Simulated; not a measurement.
## What DFT gives for GeBiI

```yaml
crystal:
  lattice:
    - [4.10751, 0.00000, 0.00000]
    - [-2.05375, 3.55721, 0.00000]
    - [0.00000, 0.00000, 6.45992]
  atoms:
    - { symbol: Ge, position: [0.66670, 0.33330, 0.42270] }
    - { symbol: I, position: [0.33330, 0.66670, 0.72140] }
    - { symbol: Bi, position: [0.00000, 0.00000, 0.00000] }
```

Method: r2SCAN, no spin polarisation; PAW, plane waves to 500 eV, 9×9×5 Γ-centred mesh, fermi-dirac occupations (width 0.1 eV), atoms fixed.

Question: Describe some of the short contacts.

Answer: I–Bi at 2.98 Å: least valence density 0.32 e/Å³ and ELF 0.38 there. Ge–I at 3.06 Å: least valence density 0.23 e/Å³ and ELF 0.41 there. Both are smooth PAW fields, read partly inside the augmentation spheres.

Question: Metal or insulator?

Answer: It is a metal, with about 2.1 states/eV a cell as the mean within 0.25 eV of the Fermi level, mostly Bi p (47 %) and Ge p (37 %).

Question: Is it stable against the elements?

Answer: 0.87 eV an atom against the elements' usual phases (free molecules for gases, crystals otherwise, with no correction for O₂ or N₂), so at this geometry it isn't bound against them. Relaxing would lower it.

Question: Which element gives electrons and which takes them?

Answer: Bader charges in e: Ge +0.06, Bi +0.25, I -0.31. In the mean Bi gives up most and I takes most.

Question: Which atom feels the largest force, and which way?

Answer: The largest is on Bi3: 3.83 eV/Å, components (0.00, 0.00, 3.83). It makes 127° with the line to a nearest neighbour, I2 at 2.98 Å.

Origin: a known structure type with other elements, at an estimated volume, so it need not be a known compound. Caveats: atoms or cell far from equilibrium.

The run behind this (3 atoms in its input) needed 75 s on one thread (processor not recorded). The program was a development build.
